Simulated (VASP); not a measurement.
# AlGa3As4 (P-43m) in VASP: a series of runs, part 2 of 2

VASP 6.6.1. The steps go on from the part before.

**3. Dielectric tensor, PBEsol**

Contents of INCAR:

```
PREC = Accurate
ENCUT = 600
EDIFF = 1E-8
ISMEAR = 0
SIGMA = 0.03
LREAL = False
LASPH = True
NELM = 80
ALGO = Fast
ISIF = 2
LWAVE = False
LCHARG = False
GGA = PS
LEPSILON = True
KPAR = 2
```

Contents of KPOINTS:

```
Automatic mesh
0
Monkhorst-Pack
  6 6 6
```

Contents of POSCAR:

```
AlGa3As4                                
1.0
    5.6677467784      0.0000000000      0.0000000000
   -0.0000000000     -5.6677467784     -0.0000000000
   -0.0000000000     -0.0000000000     -5.6677467784
  Al              Ga              As            
     1     3     4
Direct
     0.0000000000000000    0.5000000000000000    0.5000000000000000
     0.5000000000000000    0.0000000000000000    0.5000000000000000
     0.5000000000000000    0.5000000000000000    0.0000000000000000
     0.0000000000000000    0.0000000000000000    0.0000000000000000
     0.2500332299790151    0.2499667700209850    0.2499667700209850
     0.7499667700209850    0.7500332299790150    0.2499667700209850
     0.7499667700209850    0.2499667700209850    0.7500332299790150
     0.2500332299790151    0.7500332299790150    0.7500332299790150
```

Potentials or basis: VASP PAW PBE potentials, release 64 (Al, Ga_d, As).

Started as:

```
$ cat potpaw_PBE.64/Al/POTCAR potpaw_PBE.64/Ga_d/POTCAR potpaw_PBE.64/As/POTCAR > POTCAR
$ mpirun -np 2 vasp_std > vasp.out
```

OUTCAR:

```text
PREC = Accurate
   ENCUT = 600
   EDIFF = 1E-8
   ISMEAR = 0
   LREAL = False
   LASPH = True
   NELM = 80
   ISIF = 2
   GGA = PS
   LEPSILON = True

 ion  position               nearest neighbor table
   1  0.000  0.500  0.500-   5 2.45   6 2.45   7 2.45   8 2.45
   2  0.500  0.000  0.500-   5 2.45   6 2.45   7 2.45   8 2.45
   3  0.500  0.500  0.000-   5 2.45   6 2.45   7 2.45   8 2.45
   4  0.000  0.000  0.000-   5 2.45   6 2.45   7 2.45   8 2.45
   5  0.250  0.250  0.250-   2 2.45   3 2.45   4 2.45   1 2.45
   6  0.750  0.750  0.250-   2 2.45   3 2.45   4 2.45   1 2.45
   7  0.750  0.250  0.750-   2 2.45   3 2.45   4 2.45   1 2.45
   8  0.250  0.750  0.750-   2 2.45   3 2.45   4 2.45   1 2.45

  LATTYP: Found a simple cubic cell.
 ALAT       =     5.6677467784

  Lattice vectors:

 A1 = (   5.6677467784,   0.0000000000,   0.0000000000)
 A2 = (   0.0000000000,  -5.6677467784,   0.0000000000)
 A3 = (   0.0000000000,   0.0000000000,  -5.6677467784)

Analysis of symmetry for initial positions (statically):
=====================================================================
 Subroutine PRICEL returns:
 Original cell was already a primitive cell.

 Routine SETGRP: Setting up the symmetry group for a
 simple cubic supercell.

 Subroutine GETGRP returns: Found 24 space group operations
 (whereof  8 operations were pure point group operations)
 out of a pool of 48 trial point group operations.

[... 641 lines left out ...]
    -0.00005 -0.76046  0.00000
    -0.76046 -0.00005  0.00000
     0.00000  0.00000  0.00036

 MACROSCOPIC STATIC DIELECTRIC TENSOR (including local field effects in DFT)
 ------------------------------------------------------
          12.823212    -0.000000     0.000000
           0.000000    12.823212     0.000000
           0.000000     0.000000    12.823212
 ------------------------------------------------------

 PIEZOELECTRIC TENSOR (including local field effects)  for field in x, y, z        (e  Angst)
          XX          YY          ZZ          XY          YZ          ZX
  --------------------------------------------------------------------------------
  x     0.00000    -0.00000    -0.00000     0.00000    -8.64723     0.00000
  y    -0.00000     0.00000    -0.00000     0.00000     0.00000    -8.64723
  z     0.00000     0.00000    -0.00000    -8.64723     0.00000    -0.00000

 PIEZOELECTRIC TENSOR (including local field effects)  for field in x, y, z        (C/m^2)
          XX          YY          ZZ          XY          YZ          ZX
  --------------------------------------------------------------------------------
  x     0.00000    -0.00000    -0.00000     0.00000    -0.76095     0.00000
  y    -0.00000     0.00000    -0.00000     0.00000     0.00000    -0.76095
  z     0.00000     0.00000    -0.00000    -0.76095     0.00000    -0.00000

 BORN EFFECTIVE CHARGES (including local field effects) (in |e|, cummulative output)
 ---------------------------------------------------------------------------------
 ion    1
    1     1.96590     0.00000     0.00000
    2     0.00000     1.96590     0.00000
    3     0.00000    -0.00000     1.96590
 ion    2
    1     2.17483     0.00000     0.00000
    2    -0.00000     2.17483     0.00000
    3    -0.00000     0.00000     2.19698
 ion    3
    1     2.17483     0.00000     0.00000
    2     0.00000     2.19698     0.00000
    3     0.00000     0.00000     2.17483
 ion    4
    1     2.19698     0.00000     0.00000
    2    -0.00000     2.17483     0.00000
    3     0.00000     0.00000     2.17483
 ion    5
    1    -2.12813     0.02514     0.02514
    2     0.02514    -2.12813     0.02514
    3     0.02514     0.02514    -2.12813
 ion    6
    1    -2.12813     0.02514    -0.02514
    2     0.02514    -2.12813    -0.02514
    3    -0.02514    -0.02514    -2.12813
 ion    7
    1    -2.12813    -0.02514     0.02514
    2    -0.02514    -2.12813    -0.02514
    3     0.02514    -0.02514    -2.12813
 ion    8
    1    -2.12813    -0.02514    -0.02514
    2    -0.02514    -2.12813     0.02514
    3    -0.02514     0.02514    -2.12813
```

OSZICAR:

```text
N       E                     dE             d eps       ncg     rms          rms(c)
DAV:   1     0.522971323640E+03    0.52297E+03   -0.30255E+04   750   0.232E+03
DAV:   2     0.397707282267E+02   -0.48320E+03   -0.47062E+03   809   0.576E+02
DAV:   3    -0.337025325217E+02   -0.73473E+02   -0.70622E+02   861   0.164E+02
[... 12 lines left out ...]
RMM:  11    -0.636813142657E+01   -0.23309E-04   -0.29669E-05  5508   0.213E-03    0.317E-04
RMM:  12    -0.636814042813E+01   -0.90016E-05   -0.72150E-05  5273   0.110E-03    0.815E-05
RMM:  13    -0.636813730794E+01    0.31202E-05   -0.45230E-05  5223   0.685E-04    0.433E-05
RMM:  14    -0.636814042606E+01   -0.31181E-05   -0.42260E-05  4379   0.502E-04    0.181E-05
RMM:  15    -0.636813971034E+01    0.71572E-06   -0.24210E-05  3628   0.438E-04    0.105E-05
RMM:  16    -0.636814064698E+01   -0.93664E-06   -0.15190E-05  3386   0.411E-04    0.500E-06
```

stdout:

```text
POSCAR found type information on POSCAR AlGaAs
 POSCAR found :  3 types and       8 ions
 scaLAPACK will be used
 -----------------------------------------------------------------------------
|                                                                             |
|                                                                             |
|     You enforced a specific xc type in the INCAR file but a different       |
[... 28 lines left out ...]
  Direction:   1
 dielectric tensor                  component  1 :    12.823     4.464     0.000
 Linear response to external field, progress :
  Direction:   2
 dielectric tensor                  component  2 :    -0.001    12.823    -3.533
 Linear response to external field, progress :
  Direction:   3
 dielectric tensor                  component  3 :    -0.943    -3.999    12.823
 Born effective charges drift removed
```

It took 21 min on 2 MPI ranks of Intel Xeon Platinum 8259CL at 2.50GHz (Skylake/Cascade Lake), shared host; peak memory 0.83 GiB.

Results:

```
Electronic dielectric tensor (diagonal) : 12.82
Born charges (mean of the diagonal)     : Al +1.97; Ga +2.18; As -2.13 e
```

Electronic dielectric tensor:
```
12.82  0.00  0.00
 0.00 12.82  0.00
 0.00  0.00 12.82
```

Born effective charge tensors (e):
atom 1, Al
```
1.97 0.00 0.00
0.00 1.97 0.00
0.00 0.00 1.97
```
atom 2, Ga
```
2.17 0.00 0.00
0.00 2.17 0.00
0.00 0.00 2.20
```
atom 3, Ga
```
2.17 0.00 0.00
0.00 2.20 0.00
0.00 0.00 2.17
```
atom 4, Ga
```
2.20 0.00 0.00
0.00 2.17 0.00
0.00 0.00 2.17
```
atom 5, As
```
-2.13  0.03  0.03
 0.03 -2.13  0.03
 0.03  0.03 -2.13
```
atom 6, As
```
-2.13  0.03 -0.03
 0.03 -2.13 -0.03
-0.03 -0.03 -2.13
```
atom 7, As
```
-2.13 -0.03  0.03
-0.03 -2.13 -0.03
 0.03 -0.03 -2.13
```
atom 8, As
```
-2.13 -0.03 -0.03
-0.03 -2.13  0.03
-0.03  0.03 -2.13
```
